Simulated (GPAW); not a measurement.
Set up this calculation in GPAW 26.7.0, as an ASE script.

```yaml
Task: single point
Functional: r2SCAN
Potentials_or_basis: GPAW PAW data sets (gpaw-data 1.2.1)
Cutoff: 600 eV
Basis: pw
k_mesh: 6 × 6 × 5
Occupations: gaussian, width 0.05 eV
Spin: collinear spin, random start
Starting_moments: "[-0.65, 0.0] μB"
Maxiter: 150
```

The structure of TiS lies in POSCAR:

```
TiS
1.0
    3.6086577677      0.0000000000      0.0000000000
   -1.8043288839      3.1251893004      0.0000000000
    0.0000000000      0.0000000000      3.5218711900
Ti S
1 1
Direct
    0.0000000000      0.0000000000      0.0000000000
    0.6666666667      0.3333333333      0.5000000000
```

The cell comes from a database or a generator and needn't be the stable form of this composition.

These files were run (other wordings do the same):

run.py

```python
from ase.dft.bandgap import bandgap
from ase.io import read, write
from ase.units import GPa
from gpaw import GPAW, PW

atoms = read('POSCAR')
atoms.set_initial_magnetic_moments([-0.65, 0.0])

calc = GPAW(mode=PW(600),
            xc='MGGA_X_R2SCAN+MGGA_C_R2SCAN',
            kpts={'size': (6, 6, 5), 'gamma': True},
            occupations={'name': 'methfessel-paxton', 'order': 0, 'width': 0.05},
            nbands=19,
            convergence={'density': 1e-05, 'energy': 1e-05},
            maxiter=150,
            txt='gpaw.txt')
atoms.calc = calc
energy = atoms.get_potential_energy()
forces = atoms.get_forces()
stress = atoms.get_stress()
calc.write('gs.gpw')
write('result.traj', atoms)
print(f'Energy: {energy:.6f} eV')
print('Forces (eV/A):')
print(forces.round(4))
print('Stress (GPa):', (stress / GPa).round(3))
print('Moments:', calc.get_magnetic_moments().round(3))
print('Fermi level:', round(calc.get_fermi_level(), 4), 'eV')
print(f'Gap: {bandgap(calc)[0]:.4f} eV, direct: {bandgap(calc, direct=True)[0]:.4f} eV')
```

Potentials or basis: GPAW PAW data sets (gpaw-data 1.2.1), pw.

Launch:

```bash
$ OMP_NUM_THREADS=1 python run.py
```

It gave:

- Pressure: -23.1 GPa
- Band gap on the k mesh: none (metal or under the smearing width)
- Net moment: 0.00 μB per cell

Caveat: so large a pressure means that the cell lies far from this level's equilibrium, or that cutoff or potentials fall short; the potentials were made for another functional, which shifts forces and pressure.

Run time: 2.1 min on 1 thread of Arm Neoverse N1, with other jobs on the host, peak memory 0.26 GiB.
